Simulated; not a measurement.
Computed with an electronic-structure code, DFT PBE, scalar-relativistic, plane waves, PAW. All cells share a 420 eV cutoff and Γ-centred k meshes spaced about 0.3 Å⁻¹ or finer (0.25 for metals, 2π included). No spin polarisation in the final relaxations.

All energies are static (0 K, no zero-point motion). All come from trial cells, and lower structures may exist.

Question: Which of these relaxed structures of Ta3GeMo is the lowest in energy?
A.

```xyz
10
Lattice="4.9446 -5.1545 0.0000 4.9446 5.1545 0.0000 0.0000 0.0000 3.4437" Properties=species:S:1:pos:R:3 pbc="T T T"
Ta    1.6480    0.0000    1.7218
Ta    8.2411    0.0000    1.7218
Ta    4.9446    1.6425    1.7218
Ta    4.9446   -1.6425    1.7218
Ta    2.4723    2.5772    0.0000
Ta    2.4723   -2.5772    0.0000
Ge    3.6135    0.0000    0.0000
Ge    6.2756    0.0000    0.0000
Mo    4.9446    3.7009    0.0000
Mo    4.9446   -3.7009    0.0000
```

B.

```xyz
5
Lattice="2.3080 1.3325 4.6477 -2.3080 1.3325 4.6477 0.0000 -2.6651 4.6477" Properties=species:S:1:pos:R:3 pbc="T T T"
Ta    0.0000    0.0000   11.1476
Ta    0.0000    0.0000    5.5318
Ta    0.0000    0.0000    8.3222
Ge    0.0000    0.0000    0.0550
Mo    0.0000    0.0000    2.8295
```

C.

```xyz
10
Lattice="3.3717 0.0000 0.0000 0.0000 3.3717 0.0000 0.0000 0.0000 14.9946" Properties=species:S:1:pos:R:3 pbc="T T T"
Ta    1.6858    1.6858    7.4973
Ta    1.6858    1.6858   10.5277
Ta    1.6858    1.6858    4.4669
Ta    0.0000    0.0000    0.0000
Ta    1.6858    1.6858   13.4129
Ta    1.6858    1.6858    1.5817
Ge    0.0000    0.0000    2.9836
Ge    0.0000    0.0000   12.0110
Mo    0.0000    0.0000    5.9071
Mo    0.0000    0.0000    9.0875
```

Answer: C. It has space group P4/mmm (No. 123); the next, B, with space group R3m (No. 160), lies 157 meV/atom higher. Counting Mo or Ta atoms around Ge (for each partner element, those within 1.25 times its shortest distance or 1.15 times the sum of covalent radii, where it is the nearest in units of that sum or under 1.3), the lowest has Ge 10 and the next has Ge 14.

Spin–orbit coupling, which can matter for Ta, is left out. With atoms moved at random, P4/mmm came back. Without a clear test, and held by symmetry: R3m and Cmmm. Some candidate types were left out of the draw beforehand, so a known form may be missing.

Cost: 6 of the runs behind this (PBE cell relaxation; inputs of 5 to 10 atoms) took 22 s to 8.2 min of wall time each (median 2.2 min), on one thread of Intel Xeon at 2.7 GHz. Launch command: `dft run input.yaml --threads 1 --pin off --max-ram 2560MiB --backend cpu --events-out ev --progress --plain --runs-dir out`. The hosts were shared, so the times are rough. The program was a development build.
